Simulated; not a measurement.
## Energy ranking of SmHf3As structures

Computed with DFT PBE, scalar-relativistic, plane waves, PAW, and for the lanthanide a 4f-in-core norm-conserving potential. All cells share a 690 eV cutoff and Γ-centred k meshes spaced at most about 0.3 Å⁻¹ (about 0.25 or finer for metals, 2π included). No spin polarisation.

Energies over the elements count from the elements' standard structures at the same level, with no fitted energy shifts.

All energies are static (0 K, no zero-point motion). The comparison covers the computed candidates alone. Spin–orbit coupling, which can matter for Hf, is left out. The reference form of As is held partly by dispersion forces, which this level lacks.

Invented guesses were relaxed alike, and ends that match in structure were merged. ΔE counts from the first row. Coordination counts Hf or Sm atoms around As (for each partner element, those within 1.25 times its shortest distance or 1.15 times the sum of covalent radii, where it is the nearest in units of that sum or under 1.3; the shortest distance is added where it is long for a bond). The ends were matched against large subsets of the Crystallography Open Database and the Materials Project, so a missing match doesn't prove that a structure is unreported.

```csv
#,reached from,type and space group,atoms,Å³/atom,coordination,ΔE (meV/atom),gap on mesh (eV),in databases
1,random cell,P4/mmm (No. 123),5,25.7,As 6,0,0.00,no match
2,CeVO3 type (Pm-3m),"antiperovskite, Pm-3m (No. 221)",5,26.0,As 6,214,0.00,no match
3,random cell,P6/mmm (No. 191),5,30.8,As 8,647,0.00,no match
4,SrTiO3 type (Pm-3m),"antiperovskite, Pm-3m (No. 221)",5,27.6,As 12 from 3.7 Å,1794,0.00,no match
```

The lowest: Space group P4/mmm (No. 123), tetragonal, a = 3.946 Å, c = 8.249 Å. Around Sm lie 4 As at 2.79 Å, 8 Hf at 3.85 Å and 4 Sm at 3.95 Å; Hf on a site of symmetry 4mm is surrounded by 1 As at 2.65 Å, 1 Hf at 2.95 Å, 4 Hf at 3.16 Å and 4 Sm at 3.85 Å; Hf on a site of symmetry 4/mmm is surrounded by 8 Hf at 3.16 Å; around As lie 2 Hf at 2.65 Å and 4 Sm at 2.79 Å. Its energy over the elements is −0.20 eV/atom. A negative formation energy is needed for stability but isn't enough: competing phases decide. An observed structure of this formula, if there is one, may be missing.

```
CELL_PARAMETERS angstrom
3.94599 0.00000 0.00000
0.00000 3.94599 0.00000
0.00000 0.00000 8.24907
ATOMIC_POSITIONS crystal
Sm 0.50000 0.50000 0.00000
Hf 0.00000 0.00000 0.67904
Hf 0.00000 0.00000 0.32096
Hf 0.50000 0.50000 0.50000
As 0.00000 0.00000 0.00000
```

The second: Space group Pm-3m (No. 221), cubic, a = 5.066 Å. Around Sm lie 12 Hf at 3.58 Å; Hf is surrounded by 2 As at 2.53 Å, 4 Sm at 3.58 Å and 8 Hf at 3.58 Å; As is surrounded by 6 Hf at 2.53 Å. Counting Hf or Sm atoms around As, the first and the second both have As 6. Cells relaxed within their symmetry can be saddle points.

```cif
data_structure
_symmetry_space_group_name_H-M 'Pm-3m'
_symmetry_Int_Tables_number 221
_cell_length_a 5.0663
_cell_length_b 5.0663
_cell_length_c 5.0663
_cell_angle_alpha 90.000
_cell_angle_beta 90.000
_cell_angle_gamma 90.000
_cell_volume 130.04
loop_
_atom_site_label
_atom_site_type_symbol
_atom_site_symmetry_multiplicity
_atom_site_Wyckoff_symbol
_atom_site_fract_x
_atom_site_fract_y
_atom_site_fract_z
_atom_site_occupancy
Sm1 Sm 1 a 0.00000 0.00000 0.00000 1
Hf1 Hf 3 c 0.50000 0.50000 0.00000 1
As1 As 1 b 0.50000 0.50000 0.50000 1
```

Some candidate types were left out of the draw beforehand, so a known form may be missing.

The lanthanide is trivalent by construction, without f bands, f moments or other valences. The reference runs of the other elements, and any phases without the lanthanide, used 420 eV, which shifts energies against them by under 10 meV/atom. The lanthanide's reference is the lowest of its hcp, dhcp and fcc cells.
